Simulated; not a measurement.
Method: DFT PBE, scalar-relativistic, plane waves, PAW. Cutoff 420 eV, Γ-centred meshes of about 0.25 Å⁻¹ or finer for metals and 0.3 Å⁻¹ for insulators (2π included), Gaussian smearing. No spin polarisation.

These are static total energies at zero pressure.

Compare these two cells of Ca3Y2, each relaxed at this level.

A. Space group R-3m (No. 166), trigonal, a = 5.947 Å, c = 17.910 Å. Around Ca on a site of symmetry 3m lie 4 Y at 3.56–3.63 Å, 4 Ca at 3.59–3.64 Å, 3 Ca at 4.18 Å and 3 Y at 4.19 Å; Ca on a site of symmetry -3m has 2 Ca at 3.59 Å, 6 Y at 3.63 Å and 6 Ca at 4.18 Å; around Y lie 7 Ca at 3.56–3.63 Å, 1 Y at 3.60 Å, 3 Y at 4.17 Å and 3 Ca at 4.19 Å.

B. Space group P4/nmm (No. 129), tetragonal, a = 3.741 Å, c = 26.962 Å. Ca on its first site is surrounded by 4 Y at 3.73 Å, 4 Ca at 3.74 Å and 4 Ca at 3.97 Å; Ca on its second site has 4 Y at 3.73 Å and 8 Ca at 3.74–3.96 Å; Ca on its third site is surrounded by 8 Ca at 3.74–3.96 Å and 4 Y at 3.75 Å; Y on its first site has 4 Y at 3.48 Å, 4 Y at 3.74 Å and 4 Ca at 3.75 Å; Y on its second site is surrounded by 8 Ca at 3.73 Å and 4 Y at 3.74 Å.

Question: Which would you expect to be lower, and how large is the difference?

Answer: B is lower, by 56 meV/atom. A has Ca and Y ordered on bcc sites, space group R-3m (No. 166), 36.6 Å³/atom and no gap on its mesh; B has Ca and Y ordered on fcc sites, space group P4/nmm (No. 129), 37.7 Å³/atom and no gap. Counting all near atoms (those within 1.25 times the shortest distance at each site; a plus sign parts nearer from farther groups), A has Ca 8+6, Y 8+6 and B has Ca 12, Y 12. The lower one is the more open, so pressure narrows the difference. Even the lower one lies +0.09 eV/atom against the reference forms of the elements (uncorrected), so neither is stable at this level. Both come from trial cells of a structure search.

With atoms moved at random, A and B came back.

Wall time of the runs, where recorded: PBE cell relaxation (2 runs, 5 to 10 atoms), 36 s to 3.8 min each on one thread; PBE phonon run, 26 min on 3 threads. They ran on Intel Xeon Platinum 8488C (Sapphire Rapids). Launch command of the longest: `dft run input.yaml --threads 3 --pin off --max-ram 7680MiB --backend cpu --events-out ev --progress --plain --runs-dir out`. The times give a sense of scale, and aren't a controlled comparison. The hosts were shared with other jobs. The program was a development build.
